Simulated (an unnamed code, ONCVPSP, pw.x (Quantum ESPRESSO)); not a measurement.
**Equation-of-state test of one ONCV potential (B)**

| Quantity | Value |
| --- | --- |
| Element | boron |
| Generator | ONCVPSP 4.0.1 |
| Type | optimised norm-conserving Vanderbilt (ONCV) |
| Functional | PBEsol |
| Relativity | scalar-relativistic |
| Frozen core | [He] |
| Valence charge | 3 |
| Reference configuration | 2s2 2p1 |
| Partial waves | 2s: rc 1.70 bohr, ncon 4, nbas 9, qcut 4.8 1/bohr, 1 projector; 2p: rc 4.00 bohr, ncon 4, nbas 7, qcut 3.6 1/bohr, 2 projectors, debl 3.1 Ha; d scattering state at 0.05 Ha: rc 3.10 bohr, ncon 4, nbas 9, qcut 2.8 1/bohr, 2 projectors, debl 1.1 Ha |
| Local potential | polynomial inside 1.60 bohr (lpopt 3, dvloc0 -1 Ha) |
| Core correction | Teter function, fcfact 5.75, rcfact 1.7 |

Crystal test: diamond B in pw.x 7.5, no spin, 11³ k-points, Fermi–Dirac smearing 0.01 Ry, cutoffs 50/200 Ry. The reference is all-electron LAPW (unnamed code) with the same functional, mesh and smearing; V0 and B0 come from Birch–Murnaghan fits to the pressures at five volumes. Errors are pseudo minus all-electron; Δ is the rms difference of the E(V) curves that follow from these fits, minima aligned, over ±6 % about the mean V0. Mesh and smearing are coarse, so the numbers serve the comparison and aren't converged zero-temperature values; the lattice is a test structure that the element need not adopt.

```tsv
V (Å³/atom)	P all-electron (GPa)	P pseudo (GPa)
7.786	10.30	-15.19
7.991	4.90	-30.70
8.196	0.07	-43.55
8.401	-4.24	-54.06
8.606	-8.09	-62.49
```

All-electron: a0 = 4.033 Å (V0 = 8.20 Å³/atom), B0 = 182.1 GPa.

Pseudopotential: mean pressure error (GPa): -41.79. The pressure does not cross zero within the volumes sampled, so no fit is given. The largest radius (4.00 bohr) exceeds half the bond length (1.65 bohr), so the spheres overlap, which is one possible source of error among others. This is a poor potential for the solid. Atomic configuration tests: 1 of 4 tests not solved or not reliable.

Task: At the middle volume, how do free energy and pressure move when the wave cutoff is lowered (ecutrho kept at four times it)?

Result:

```tsv
cutoff (Ry)	shift of F (meV/atom)	shift of P (GPa)
22	+13.6	-0.84
30	+2.8	+0.13
40	+1.1	+0.03
```

The 8 pw.x runs together took about 27 s on one core of a shared server CPU.
